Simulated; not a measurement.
An input:

```yaml
crystal:
  lattice:
    - [2.5398928492, 0.0, 0.0]
    - [-1.2699464246, 2.1996117303, 0.0]
    - [0.0, 0.0, 4.5371526607]
  atoms:
    - { symbol: Cr, position: [0.3333333333, 0.6666666667, 0.25] }
    - { symbol: Cr, position: [0.6666666667, 0.3333333333, 0.75] }
hamiltonian:
  xc: rpbe
  pseudopotentials:
    kind: paw
    paw:
      Cr: "pseudopotentials/Cr.paw"
basis:
  ecutwfc: 420
  fft_grid_basis: typed
kpoints:
  mp_grid: { grid: [16, 16, 8], shift: [0, 0, 0] }
magnetization:
  spin_polarized: false
scf:
  occupations: { method: fermi_dirac, width: 0.1 }
  lower_state_search: "off"
output:
  stress: true
```

Terminal output

```
Engine: dft, aarch64-unknown-linux-gnu
Pseudopotentials: kind: paw
Pseudopotential: Cr, paw, valence charge 14, recommended cutoff 420 eV (normal) 
Functional definition: RPBE
  parameter kappa = 0.804
  parameter beta = 0.06672455060314922
  exchange = rpbe_x(kappa = kappa, mu = beta*pi^2/3)
  correlation = pbe_c(beta = beta)
Crystal: 2 atoms, lattice volume = 25.348 Å³
Basis set: ecut = 420 eV, 513 PW (Γ)
Bands: 18, of which v1, the nominal top of the filled ones, is band 14 counted from 1 (13 counted from 0)
Symmetry: 24 space group operations
Space group: P63/mmc (ITA 194), of the structure as read, at distance tolerance 2.9e-5 Å
k-points: 150 of 2048
Non-local potential: Cr, projectors of the file, l = 0: 3, l = 1: 2, l = 2: 3, l = 3: 1
PAW form: soft (Blöchl's): semilocal exchange-correlation on the pseudo side does not see the compensation charge
PAW frozen core: Cr, regenerated for the run's functional, and the local potential with it (the file was generated under x = pbe(κ = 0.804, μ = 0.2195149727645171), c = pbe(β = 0.06672455060314922))
PAW one-centre angular grid: Cr, 590 points (default); XC on 64 Gauss nodes
Initial density: superposition of atomic densities (neutral atoms: chi_scale 0, normalization atom), corrected by the library's trained network
Initial wavefunctions: pseudopotential atomic-orbital guess
Functional: x = rpbe, c = pbe(β = 0.06672455060314922)
SCF iter   1: F=—  HF=-6763.687678 eV  |F-HF|=—  |Δ(HF+E_count)|=         —  Δρ=9.15e-3  dr2=1.68e-2  ethr=1.77e-3  ⟨swp⟩=4.2  Hψ=21164  notcnv=0
automatic band count: the SCF goes on with 22 bands, as 18 were too few: the levels above may hold too much charge
SCF iter   2: F=—  HF=-6763.685690 eV  |F-HF|=—  |Δ(HF+E_count)|=   1.99e-3  Δρ=4.75e-3  dr2=4.86e-3  ethr=5.99e-5  ⟨swp⟩=1.0  Hψ=4500  notcnv=0
SCF iter   3: F=—  HF=-6763.684867 eV  |F-HF|=—  |Δ(HF+E_count)|=   8.23e-4  Δρ=5.32e-4  dr2=5.11e-5  ethr=1.73e-5  ⟨swp⟩=2.2  Hψ=4031  notcnv=0
SCF iter   4: F=—  HF=-6763.684860 eV  |F-HF|=—  |Δ(HF+E_count)|=   7.54e-6  Δρ=1.14e-4  dr2=1.91e-6  ethr=1.83e-7  ⟨swp⟩=2.3  Hψ=4733  notcnv=0
SCF iter   5: F=—  HF=-6763.684860 eV  |F-HF|=—  |Δ(HF+E_count)|=   6.12e-8  Δρ=3.64e-5  dr2=1.83e-7  ethr=6.83e-9  ⟨swp⟩=2.3  Hψ=5200  notcnv=0
SCF iter   6: F=-6763.684860 eV  HF=-6763.684860 eV  |F-HF|=1.21e-9  |Δ(HF+E_count)|=   8.62e-8  Δρ=4.18e-6  dr2=2.44e-9  ethr=3.57e-10  ⟨swp⟩=3.7  Hψ=8630  notcnv=0
SCF 1 converged in 6 iterations: F = -6763.684860 eV  dr2 = 2.44e-9
SCF converged after 6 iterations
Free energy (F): -6763.684860 eV
Harris-Foulkes:  -6763.684860 eV  (|F-HF|=1.21e-9)
Internal energy: -6763.571924 eV  (E = F + TS)
E sigma→0 (E₀):  -6763.628392 eV
Entropy (-TS):   -0.112936 eV (-56.468 meV/atom)
Fermi energy:    17.399652 eV
--- Per-component energies (eV) ---
  E_band       = -337.278698
  E_kinetic    = 683.288853
  E_local      = -2522.287639  (includes V_loc(G=0)·N_el)
  E_nonlocal   = 155.306310
  E_hartree    = 1089.467793
  E_xc         = -278.978044
  E_vxc        = -355.247756  (∫ρ·V_xc dr)
  E_paw        = -2398.342872  (= ΣΔE_a)
  E_vpaw       = -477.272526  (= ΣTr[D̂ρ^β])
  E_aug_tail   = 0.000863  (compensation charges beyond the density's cutoff)
  E_ewald      = -3491.925635
  E_core_change = -0.101553  (= ΣΔE_core)
  E_smearing   = -0.112936  (= −TS)
  E_closure    = -0.000000  (closes the sum)
  Σ components = -6763.684860   (vs F -6763.684860, Δ=0.00e0)
--- Stress (GPa, compression-positive) ---
       -8.206189       0.000000       0.000000
        0.000000      -8.206189      -0.000000
        0.000000      -0.000000      -7.390284
  P = ⅓ Tr σ = -7.9342 GPa (-79.342 kbar)
```

Time and hardware: the RPBE equation of state behind this (2 atoms in its input) took 1.8 s on 2 threads of Arm Neoverse V2. The host was shared, and the program was a development build.
